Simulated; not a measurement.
## Sn4H: from a guess to a relaxed structure

Computed with DFT PBE, scalar-relativistic, plane waves, PAW. Cutoff 420 eV, Gaussian smearing, Γ-centred meshes. Cell and atoms relax first on a coarse mesh, the cell is then made exact in the group found at 0.06 to 0.08 Å, and last on a converged mesh; the steps can't lower the symmetry of their start. No spin polarisation.

The guess for Sn4H was proposed by analogy with related compounds (P-3m1, No. 164). Its size is a guess.

```xyz
10
Lattice="3.4300 0.0000 0.0000 -1.7150 2.9705 0.0000 0.0000 0.0000 24.4500" Properties=species:S:1:pos:R:3 pbc="T T T"
Sn    0.0000    1.9803    2.5990
Sn    1.7150    0.9902   21.8510
Sn    1.7150    0.9902   10.8509
Sn    0.0000    1.9803   13.5991
Sn    1.7150    0.9902    5.3497
Sn    0.0000    1.9803    8.1003
Sn    0.0000    1.9803   19.1003
Sn    1.7150    0.9902   16.3497
H     0.0000    0.0000    0.3716
H     0.0000    0.0000   24.0784
```

The zero of energy is the elements' standard structures at the same level (H₂ as a molecule); no fitted shifts are applied. The references include grey tin.

Task: Where does the relaxation end?

Result: The symmetry stays P-3m1 (No. 164). The volume per atom grows by 7.6 %, from 24.9 to 26.8 Å³. The shortest distance goes from 0.74 Å (H–H) to 0.75 Å (H–H). Conventional cell: a = 3.420 Å, c = 26.460 Å. Around Sn on its first site lie 9 Sn at 3.26–3.42 Å and 3 H at 3.95 Å; around Sn on its second site lie 12 Sn at 3.34–3.42 Å; Sn on its third site is surrounded by 12 Sn at 3.26–3.42 Å; Sn on its fourth site has 12 Sn at 3.36–3.42 Å; around H lie 1 H at 0.75 Å, 6 H at 3.42 Å, 6 H at 3.50 Å and 3 Sn at 3.95 Å.

```
Sn H
1.0
     3.42034    0.00000    0.00000
    -1.71017    2.96210    0.00000
     0.00000    0.00000   26.46039
Sn H
8 2
Direct
  0.33333 0.66667 0.14336
  0.66667 0.33333 0.85664
  0.66667 0.33333 0.44915
  0.33333 0.66667 0.55085
  0.66667 0.33333 0.24151
  0.33333 0.66667 0.34636
  0.33333 0.66667 0.75849
  0.66667 0.33333 0.65364
  0.00000 0.00000 0.01421
  0.00000 0.00000 0.98579
```

Task: Give its energy and gap.

Result: The energy over the elements is +0.09 eV/atom and the gap on the 12×12×2 mesh of the 10-atom cell is 0 eV (a metal).

The separate elements lie lower, so it is unstable against them.

The last run used Gaussian smearing of 0.10 eV. With hydrogen, zero-point motion can shift formation energies by some tens of meV/atom. Symmetry constrained the relaxation, so the result can be a saddle point.

Timing: of two of the runs behind this (PBE cell relaxation; inputs of 10 atoms), the shorter took 34 s of wall time and the longer 2.6 min, on one thread of Intel Xeon 6975P-C (Granite Rapids). Launch command: `dft run input.yaml --threads 1 --pin off --max-ram 2560MiB --backend cpu --events-out ev --progress --plain --runs-dir out`. The hosts were shared, and the program was a development build.
